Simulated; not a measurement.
HfTe2 (CdI2 type), relaxed with r2SCAN+rVV10: 4 runs, each a construction of maximally localised Wannier functions. The symmetry is P-3m1 (No. 164, trigonal); a = 3.974 Å, c = 6.760 Å in the conventional setting, 30.82 Å³ an atom. Hf is surrounded by 6 Te at 2.88 Å; Te is surrounded by 3 Hf at 2.88 Å. The values are computed, spin-unpolarised, and not measurements.

```
CELL_PARAMETERS angstrom
3.97431 0.00000 0.00000
-1.98715 3.44185 0.00000
0.00000 0.00000 6.76008
ATOMIC_POSITIONS crystal
Hf 0.00000 0.00000 0.00000
Te 0.33333 0.66667 0.25810
Te 0.66667 0.33333 0.74190
```

Windows count from the Fermi level (the cell has no gap); a dash means that no such window was set (without an outer window there is no disentanglement). Rows marked drawn have settings drawn at random (some not listed).

| functional | SCF mesh | trial orbitals | functions | mesh | window (eV) | frozen (eV) | settings | Ω total (Å²) | Ω invariant (Å²) | largest spread (Å²) | least projectability | interpolation miss of the model's filled bands (eV, to the nearest computed level) |
| --- | --- | --- | --- | --- | --- | --- | --- | --- | --- | --- | --- | --- |
| PBE | 6×6×4 | Te s, Te p | 8 | 6×6×2 | – | – | chosen | 19.99 | 16.95 | 2.55 | 0.68 | 0.280 |
| PBE | 6×6×4 | Te p | 6 | 6×6×4 | – | – | drawn | 21.58 | 20.62 | 3.62 | 0.67 | 0.145 |
| r2SCAN | 6×6×4 | Te s, Te p | 8 | 6×6×4 | – | – | chosen | 20.10 | 17.21 | 2.55 | 0.68 | 0.132 |

Task: Estimate from these rows what the further settings give.
```tsv
functional	SCF mesh	trial orbitals	functions	mesh	window (eV)	frozen (eV)	settings
PBE	6×6×4	Te s, Te p	8	6×6×4	–	–	chosen
```

Result:
```tsv
functional	SCF mesh	trial orbitals	functions	mesh	window (eV)	frozen (eV)	settings	Ω total (Å²)	Ω invariant (Å²)	largest spread (Å²)	least projectability	interpolation miss of the model's filled bands (eV, to the nearest computed level)
PBE	6×6×4	Te s, Te p	8	6×6×4	–	–	chosen	20.93	17.94	2.65	0.68	0.150
```

A dash in the last column means that the miss wasn't evaluated.

For Te s, Te p with PBE the spread goes 19.99 Å² (6×6×2), 20.93 Å² (6×6×4).

No spin-orbit coupling is included; it can move band edges with weight on the heavy atoms by tenths of an eV.

Timing: 4 timed runs behind this (inputs of 3 atoms) took 3.3 to 7.6 s of wall time each, on 4 threads of Arm Neoverse V2. Launch command: `dft run input.yaml --threads 4 --pin off --max-ram 3686MiB --backend cpu --events-out ev --progress --plain --runs-dir out`. The hosts were shared, so the times are rough. The program was a development build.
